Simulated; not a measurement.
Method: DFT PBE, scalar-relativistic, plane waves, PAW. All cells share a 420 eV cutoff and Γ-centred k meshes spaced at most about 0.3 Å⁻¹ (about 0.25 or finer for metals, 2π included). No spin polarisation.

Each guess is relaxed in cell and atoms at zero pressure, on a coarse mesh first where it starts far from rest and then on a converged one. The steps can't lower the symmetry of the start, but it can rise. Energies are static (0 K, no zero-point motion).

Two unrelaxed guesses for Te3Pt2Se:

A.

Space group R-3m:H (No. 166). a = 6.595 Å, b = 6.595 Å, c = 15.855 Å, α = 90.00°, β = 90.00°, γ = 120.00°
| atom | site | symmetry | x | y | z |
| --- | --- | --- | --- | --- | --- |
| Te | 9e | .2/m | 0.1667 | 0.3333 | 0.3333 |
| Pt | 6c | 3m | 0.3333 | 0.6667 | 0.4244 |
| Se | 3b | -3m | 0.3333 | 0.6667 | 0.1667 |

B.

Space group P4/mmm (No. 123). a = 3.723 Å, b = 3.723 Å, c = 11.129 Å, α = 90.00°, β = 90.00°, γ = 90.00°
```csv
atom,site,symmetry,x,y,z
Te,2h,4mm,0.5000,0.5000,0.1837
Te,1d,4/mmm,0.5000,0.5000,0.5000
Pt,2g,4mm,0.0000,0.0000,0.3343
Se,1a,4/mmm,0.0000,0.0000,0.0000
```

Task: Where do they end, and which end is lower?

Result: B ends lower, by 287 meV/atom. A: R-3m at 33.2 Å³/atom → R-3m at 31.2 Å³/atom; B: P4/mmm at 25.7 Å³/atom → P4/mmm at 21.7 Å³/atom. Counting Se or Te atoms around Pt (for each partner element, those within 1.25 times its shortest distance or 1.15 times the sum of covalent radii, where it is the nearest in units of that sum or under 1.3), the end of A has Pt 3 and the end of B has Pt 8. End of A. Conventional cell: a = 7.416 Å, c = 11.776 Å. Te has 2 Pt at 2.64 Å and 2 Se at 2.90 Å; Pt has 3 Te at 2.64 Å and 1 Se at 3.51 Å; Se has 6 Te at 2.90 Å and 2 Pt at 3.51 Å. End of B. Conventional cell: a = 3.466 Å, c = 10.847 Å. Around Te on a site of symmetry 4mm lie 4 Pt at 2.96 Å, 4 Se at 3.21 Å and 5 Te at 3.35–3.47 Å; Pt is surrounded by 8 Te at 2.96–2.98 Å, 5 Pt at 3.37–3.47 Å and 1 Se at 3.74 Å; around Se lie 8 Te at 3.21 Å, 4 Se at 3.47 Å and 2 Pt at 3.74 Å; 1 more site not described.

Ends held by symmetry can be saddle points. Even the lowest of the cells shown lies +0.24 eV/atom against the elements. Spin–orbit coupling, which can matter for Pt and Te, is left out. Some types were kept out of the candidates beforehand, so the set may lack a known form.
